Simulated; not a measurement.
PBi as a puckered monolayer was relaxed with 5 functionals, cell and atoms free, the symmetry of the start kept (meshes: PBE 4×6×1, r2SCAN 6×6×1, PBEsol 6×6×1, LDA 6×6×1, HSE06 4×4×1). No spin polarisation. The prototype was imposed, so other structures may be more stable.

The PBEsol result:
```xyz
4
Lattice="4.3081 0.0000 0.0000 0.0000 4.0092 0.0000 0.0000 0.0000 29.7542" Properties=species:S:1:pos:R:3 pbc="T T F"
P     0.0852    0.0000   10.5865
Bi    1.8603    2.0046   10.9920
Bi    2.4478    2.0046    8.0080
P     4.2229    0.0000    8.4135
```
Two periodic directions, a and b.

The sheet's in-plane cell has a = 4.308 Å, b = 4.009 Å (γ = 90.0°), and its outermost atoms lie 2.98 Å apart along the normal. P has 1 P at 2.18 Å and 2 Bi at 2.71 Å; Bi has 2 P at 2.71 Å and 1 Bi at 3.04 Å.

Q: How does the cell change with PBE?

A: a = 4.446 Å, b = 4.070 Å; the area differs by +4.7 % from PBEsol's. P has 1 P at 2.19 Å and 2 Bi at 2.73 Å; Bi has 2 P at 2.73 Å and 1 Bi at 3.06 Å.

Q: How does the cell change with HSE06?

A: a = 4.471 Å, b = 4.035 Å; the area differs by +4.4 % from PBEsol's. P has 1 P at 2.17 Å and 2 Bi at 2.69 Å; Bi has 2 P at 2.69 Å and 1 Bi at 3.01 Å.

Q: Held at the r2SCAN cell, what mean stress do LDA and PBE find, and does its sign point to their own minimum?

A: Not in every case. LDA -1.71 N/m, and its relaxed area is -7.0 % from r2SCAN's; PBE +0.60 N/m, and its relaxed area is -0.6 % from r2SCAN's. Compression counts positive, so a positive stress asks for a larger cell. For PBE the signs differ: the stress is read with the atoms held, and they move too when that functional relaxes the cell.

Run times: 7 timed runs behind this (inputs of 4 atoms) needed 12 s to 5.9 min of wall time each (median 23 s), on 2 threads of AMD EPYC 7R13 (Zen 3), plus one NVIDIA H100 GPU for 5 of the runs. Among them: LDA single point, 12 s on 2 threads; HSE06 relaxation, 5.9 min on one NVIDIA H100 GPU, with 2 threads. The times give a sense of scale, and aren't a controlled comparison. The hosts were shared, so the times are rough. The program was a development build.
